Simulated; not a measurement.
ScBi: frozen-core PAW against all-electron methods

```yaml
crystal:
  lattice:
    - [0.00000, 3.01538, 3.01538]
    - [3.01538, 0.00000, 3.01538]
    - [3.01538, 3.01538, 0.00000]
  atoms:
    - { symbol: Sc, position: [0.00000, 0.00000, 0.00000] }
    - { symbol: Bi, position: [0.50000, 0.50000, 0.50000] }
```

Atom numbers follow the list: Sc1, Bi2.

The conventional cell has a = 6.031 Å, b = 6.031 Å, c = 6.031 Å, α = 90.00°, β = 90.00°, γ = 90.00°. Sc (atom 1) is surrounded by 6 Bi at 3.02 Å. Around Bi (atom 2) lie 6 Sc at 3.02 Å.

The cell was built from the rocksalt type and relaxed in the same program, and has space group Fm-3m; it needn't be a known or the stable phase.

No spin–orbit coupling, which matters for the heavy atoms here.

Levels of theory: DFT, PBE, PAW with the program's default frozen-core files, scalar-relativistic; DFT, PBE, all-electron PAW with datasets made for the crystal, scalar-relativistic; DFT, PBE, all-electron LAPW, scalar-relativistic.

For PAW: a Γ-centred 10×10×10 k mesh, Fermi–Dirac smearing of 0.05 eV, cutoff 420 eV, no spin polarisation. The crystal-made all-electron datasets (AE datasets) take a cutoff of 260 eV at this cell. LAPW targets a basis error of 0.25 meV/atom. The runs share mesh, smearing and spin set-up. Plane-wave (PAW) pressures include the program's estimate of the Pulay term.

Stress and pressure are positive in compression.

Levels count from the Fermi level.

| quantity | PAW | AE datasets | LAPW |
| --- | --- | --- | --- |
| pressure (GPa) | -0.01 | 0.00 | 0.00 |
| highest filled level at Γ (eV) | -11.671 | -11.671 | -11.671 |
| lowest empty level at Γ (eV) | 0.637 | 0.637 | 0.637 |
| highest filled level at L (eV) | -1.665 | -1.665 | -1.665 |
| lowest empty level at L (eV) | 1.508 | 1.508 | 1.508 |

PAW's pressure differs from the LAPW value by about 0.01 GPa or less.

Cost: 3 timed runs behind this (inputs of 2 atoms) needed 9.6 to 16 s of wall time each, on one thread (processor not recorded). Launch command: `dft run input.yaml --threads 1 --pin off --max-ram 2048MiB --backend cpu --events-out ev --progress --plain --runs-dir out`. The program was a development build.
